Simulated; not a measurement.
# Migration: Cu started in the widest void in zincblende CdS, 65 atoms, charge +1

Method: DFT, PBEsol, PAW, plane waves.

Command:

```sh
dft run in.yaml --threads 8 --pin off --max-ram 118750MiB --runs-dir r --events-out ev --progress --plain --backend cuda --devices 0,
```

The input less its lattice and atoms:

```yaml
crystal:
  symmetry: { detect: false }
kpoints:
  mp_grid: { grid: [1, 1, 1], shift: [0.25, 0.25, 0.25] }
hamiltonian:
  xc: pbesol
total_charge: 1
scf:
  occupations: { method: fermi_dirac, width: 0.01 }
neb:
  images: 5
  f_tol: 0.06
  max_iterations: 90
  relax_end_points: true
```

First end, relaxed:

```
Cd S Cu
1.0
    11.64898    0.00000    0.00000
     0.00000   11.64898    0.00000
     0.00000    0.00000   11.64898
Cd S Cu
32 32 1
Cartesian
  0.0023 11.6437 11.6418
  11.6481 11.6159 5.8054
  11.6483 5.8070 11.6138
  11.6171 5.8337 5.8319
  5.8372 11.6420 11.6405
  5.8513 11.6092 5.8061
  5.8512 5.8080 11.6075
  6.0262 5.8230 5.8217
  2.9274 2.8832 11.6074
  2.9180 2.7099 5.8251
  2.9253 8.7361 11.6147
  2.9037 8.7692 5.8306
  8.7437 2.8996 11.6418
  8.7758 2.8839 5.8044
  8.7441 8.7325 11.6399
  8.7704 8.7357 5.8081
  2.9272 11.6088 2.8812
  2.9250 11.6169 8.7344
  2.9173 5.8272 2.7080
  2.9038 5.8323 8.7670
  8.7434 11.6434 2.8977
  8.7438 11.6419 8.7305
  8.7758 5.8064 2.8816
  8.7703 5.8100 8.7342
  0.0290 2.8766 2.8751
  11.6425 2.9038 8.7389
  11.6425 8.7408 2.9020
  0.0020 8.7363 8.7343
  5.8334 2.9015 2.8999
  5.8715 2.8672 8.7164
  5.8711 8.7174 2.8661
  5.8317 8.7434 8.7414
  1.4896 1.4367 1.4344
  1.4296 1.4060 7.2962
  1.4295 7.2987 1.4034
  1.4656 7.2678 7.2654
  7.2848 1.4462 1.4438
  7.2961 1.4351 7.2368
  7.2961 7.2394 1.4326
  7.3253 7.3024 7.3001
  4.4007 4.3291 1.3986
  4.3400 4.3897 7.2163
  4.3864 10.1539 1.4379
  4.3842 10.1801 7.2664
  10.2269 4.3428 1.4393
  10.2004 4.3469 7.2643
  10.1943 10.1855 1.4408
  10.1984 10.1832 7.2717
  4.4008 1.4006 4.3265
  4.3863 1.4401 10.1520
  4.3397 7.2185 4.3877
  4.3843 7.2685 10.1775
  10.2266 1.4416 4.3405
  10.1942 1.4431 10.1830
  10.2005 7.2665 4.3444
  10.1985 7.2741 10.1809
  1.5194 4.3952 4.3927
  1.4634 4.3458 10.1759
  1.4632 10.1784 4.3437
  1.4569 10.1844 10.1821
  7.3285 4.3295 4.3270
  7.2923 4.3460 10.1532
  7.2922 10.1553 4.3436
  7.2895 10.1863 10.1839
  3.3175 5.4250 5.4232
```

The last end differs by the jump below and was relaxed too.

Atom 65 (Cu) jumps. The converged band:

```tsv
image	path length (Å)	energy (eV)	x of the mover (Å)	y (Å)	z (Å)
0	0.00	0.000	3.317	5.425	5.423
1	0.66	0.017	2.950	5.750	5.747
2	1.32	0.028	3.238	6.129	6.127
3	1.97	0.103	3.618	6.357	6.355
4	2.63	0.400	4.113	6.531	6.529
5	3.29	0.572	4.603	6.741	6.739
6	3.57	0.564	4.810	6.829	6.827
```

Highest image (5):

```xyz
65
Lattice="11.6490 0.0000 0.0000 0.0000 11.6490 0.0000 0.0000 0.0000 11.6490" Properties=species:S:1:pos:R:3 pbc="T T T"
Cd    0.0007   11.6391   11.6370
Cd    0.0452   11.5983    5.8322
Cd    0.0452    5.8343   11.5962
Cd   11.6275    5.8242    5.8222
Cd    5.8199   11.5895   11.5874
Cd    5.8296    0.0374    5.8234
Cd    5.8296    5.8255    0.0354
Cd    6.3047    5.4675    5.4654
Cd    2.9293    2.9052   11.6489
Cd    2.9108    2.9610    5.8221
Cd    2.8959    8.7508    0.0302
Cd    2.8743    8.7923    5.8422
Cd    8.7533    2.8888   11.6200
Cd    8.8706    2.7796    5.8437
Cd    8.7270    8.7172   11.6382
Cd    8.6872    8.7262    5.8380
Cd    2.9293    0.0020    2.9032
Cd    2.8959    0.0323    8.7487
Cd    2.9108    5.8241    2.9589
Cd    2.8743    5.8443    8.7902
Cd    8.7533   11.6221    2.8867
Cd    8.7270   11.6403    8.7151
Cd    8.8706    5.8457    2.7775
Cd    8.6872    5.8401    8.7241
Cd    0.0295    2.8911    2.8890
Cd   11.6299    2.9045    8.7101
Cd   11.6299    8.7122    2.9025
Cd   11.6353    8.7494    8.7474
Cd    5.7810    2.7802    2.7781
Cd    5.8379    2.9671    8.7511
Cd    5.8379    8.7532    2.9651
Cd    5.7508    8.7416    8.7395
S     1.4753    1.4327    1.4307
S     1.4663    1.4705    7.2555
S     1.4663    7.2576    1.4684
S     1.4458    7.2776    7.2756
S     7.3026    1.3735    1.3714
S     7.2701    1.4864    7.2842
S     7.2701    7.2862    1.4844
S     7.1285    7.1964    7.1943
S     4.3537    4.3752    1.4712
S     4.4427    4.4843    7.2000
S     4.3869   10.1712    1.4687
S     4.3563   10.2272    7.2716
S    10.2687    4.3285    1.3703
S    10.1613    4.3798    7.2757
S    10.1960   10.1609    1.4268
S    10.1772   10.1675    7.2610
S     4.3537    1.4732    4.3732
S     4.3869    1.4707   10.1691
S     4.4427    7.2021    4.4823
S     4.3563    7.2737   10.2251
S    10.2687    1.3724    4.3264
S    10.1960    1.4289   10.1589
S    10.1613    7.2777    4.3777
S    10.1772    7.2630   10.1655
S     1.4297    4.3722    4.3701
S     1.4711    4.3304   10.1578
S     1.4711   10.1598    4.3283
S     1.4650   10.1850   10.1829
S     7.5658    4.0604    4.0583
S     7.2801    4.3879   10.2168
S     7.2801   10.2188    4.3859
S     7.2788   10.1353   10.1333
Cu    4.6031    6.7411    6.7390
```

What are the barriers forward and back?

0.572 eV forward and 0.008 eV back, at the single k point (¼, ¼, ¼) without its symmetry partners and without charge corrections. The two differ because the ends are different sites or relaxed into different distortions; from the lower end the barrier is the larger one. The one k point singles out an axis, so the ends can be distorted along it and jumps that symmetry makes equal can differ. The highest image climbed; that it is a first-order saddle isn't proved.

Time: 69 s of wall time on one NVIDIA GB300 with 8 processor threads, on a host shared with other runs; peak host memory 3.4 GiB.
